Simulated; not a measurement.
All numbers below come from DFT PBE, scalar-relativistic, plane waves, PAW. All cells share a 420 eV cutoff and Γ-centred k meshes spaced at most about 0.3 Å⁻¹ (about 0.25 or finer for metals, 2π included). Spin is collinear.

These are static total energies at zero pressure.

Two forms of Co₃Si₄Ru were relaxed alike.

A. (parallel moments up to 0.4 μB)

```
CELL_PARAMETERS angstrom
5.55898 0.00000 0.00000
0.00000 5.55898 0.00000
0.00000 0.00000 2.92887
ATOMIC_POSITIONS crystal
Si 0.25919 0.25919 0.50000
Si 0.25919 0.74081 0.50000
Si 0.74081 0.25919 0.50000
Si 0.74081 0.74081 0.50000
Ru 0.00000 0.00000 0.00000
Co 0.00000 0.50000 0.00000
Co 0.50000 0.00000 0.00000
Co 0.50000 0.50000 0.00000
```

B. (parallel moments up to 0.4 μB)

```
CELL_PARAMETERS angstrom
2.86357 0.00000 0.00000
0.00000 2.86357 0.00000
0.00000 0.00000 11.00033
ATOMIC_POSITIONS crystal
Si 0.50000 0.50000 0.86378
Si 0.50000 0.50000 0.13622
Si 0.50000 0.50000 0.37825
Si 0.50000 0.50000 0.62175
Ru 0.00000 0.00000 0.00000
Co 0.00000 0.00000 0.74377
Co 0.00000 0.00000 0.25623
Co 0.00000 0.00000 0.50000
```

Question: Which arrangement of the elements on these sites is preferred, and by what margin?

Answer: B is lower, by 11 meV/atom. The two share one framework of sites and differ in which element sits where. A has space group P4/mmm (No. 123), 11.3 Å³/atom and no gap on its mesh; B has space group P4/mmm (No. 123), 11.3 Å³/atom and no gap. Counting Si atoms around Co and Ru (those within 1.25 times the shortest such distance or 1.15 times the sum of covalent radii, 1.27 where that leaves under three), A and B both have Co 8, Ru 8. In A, around Si lie 6 Co at 2.39–2.45 Å, 2 Ru at 2.51 Å, 2 Si at 2.68 Å and 4 Si at 2.88–2.93 Å; Ru is surrounded by 8 Si at 2.51 Å, 4 Co at 2.78 Å and 2 Ru at 2.93 Å; Co on a site of symmetry mmm has 8 Si at 2.45 Å, 2 Ru at 2.78 Å and 4 Co at 2.78–2.93 Å; 1 more site not described. In B, Si on its first site has 4 Co at 2.42 Å, 4 Ru at 2.52 Å, 1 Si at 2.66 Å and 5 Si at 2.86–3.00 Å; around Ru lie 8 Si at 2.52 Å, 2 Co at 2.82 Å and 4 Ru at 2.86 Å; around Co on a site of symmetry 4mm lie 8 Si at 2.42–2.43 Å, 1 Co at 2.68 Å, 1 Ru at 2.82 Å and 4 Co at 2.86 Å; 2 more sites not described. Both come from invented guesses.

For metals, differences of a few meV/atom aren't resolved. The magnetic state reached may not be the lowest.
